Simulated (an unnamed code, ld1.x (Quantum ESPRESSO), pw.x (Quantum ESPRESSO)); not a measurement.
**C (Z = 6): does the PAW potential hold in the solid?**

```
Element                 : carbon (C)
Generator               : ld1.x (Quantum ESPRESSO) 7.5
Type                    : PAW
Functional              : LDA (PW92)
Relativity              : scalar-relativistic
Frozen core             : [He]
Valence charge          : 4
Reference configuration : 2s2 2p1 (charge +1)
Partial waves           : 2s (bound): rcut 0.85, rcutus 1.05 bohr; 2s channel at -0.05 Ry: rcut 0.85, rcutus 1.05 bohr; 2p (bound): rcut 2.35, rcutus 2.80 bohr; 2p channel at 1.35 Ry: rcut 2.35, rcutus 2.80 bohr; 3d channel at 0.05 Ry: rcut 1.95, rcutus 2.50 bohr; 3d channel at 2.05 Ry: rcut 1.95, rcutus 2.50 bohr
Local potential         : all-electron potential smoothed inside 2.15 bohr (lloc = -1)
Core correction         : Bessel-smoothed model core inside 0.65 bohr
Augmentation charge     : PSQ, inside the norm-conserving radii
```

Atomic tests: cutoffs needed: 25 Ry and 35 Ry (the cutoffs (Ry, on a coarse ladder) from which the occupation-weighted sum of valence levels, in a spherical-Bessel basis at the reference potential, stays within 10 and 1 mRy of its value at 400 Ry); ghost test: no extra level below or beside the all-electron valence levels (s, p, d, f tested) (spherical-Bessel basis up to 400 Ry, 20 bohr box); largest excitation error: +19 meV (all-electron minus pseudo) for 2s2 2p2.3, out of 7 test configurations.

Crystal test: fcc C in pw.x 7.5, no spin, 18³ k-points, Fermi–Dirac smearing 0.01 Ry, cutoffs 45/520 Ry. The reference is all-electron LAPW (unnamed code) with the same functional, mesh and smearing; V0 and B0 come from Birch–Murnaghan fits to the pressures at five volumes. Errors are pseudo minus all-electron; Δ is the rms difference of the E(V) curves that follow from these fits, minima aligned, over ±6 % about the mean V0. Mesh and smearing are coarse, so the numbers serve the comparison and aren't converged zero-temperature values; the lattice is a test structure that the element need not adopt.

All-electron: a0 = 3.017 Å (V0 = 6.86 Å³/atom), B0 = 179.7 GPa.

Problem. How far does the potential miss the all-electron equation of state?

Solution. mean pressure error (GPa): -18.25. The pressure does not cross zero within the volumes sampled, so no fit is given. The largest radius (2.80 bohr) exceeds half the bond length (2.03 bohr), so the spheres overlap, which is one possible source of error among others. This is a poor potential for the solid. The atomic tests give no hint of an error of this size, and its cause was not traced.

```
V (Å³/atom)  P all-electron (GPa)  P pseudo (GPa)
      6.669                  5.47          -14.31
      6.845                  0.53          -18.48
      7.020                 -3.87          -22.11
      7.196                 -7.78          -25.26
      7.371                -11.27          -27.99
```

Problem. At the middle volume, how do free energy and pressure move when the wave cutoff is lowered (ecutrho held at 520 Ry)?

Solution.

| cutoff (Ry) | shift of F (meV/atom) | shift of P (GPa) |
| --- | --- | --- |
| 20 | +193.5 | -11.05 |
| 27 | +45.6 | -4.86 |
| 36 | +2.6 | -0.58 |

The run at the middle volume (195 k-points, 6 iterations) took about 6.2 s on one core of a shared host (Intel(R) Xeon(R) Platinum 8488C, 96 threads, 744 GiB, load 48).
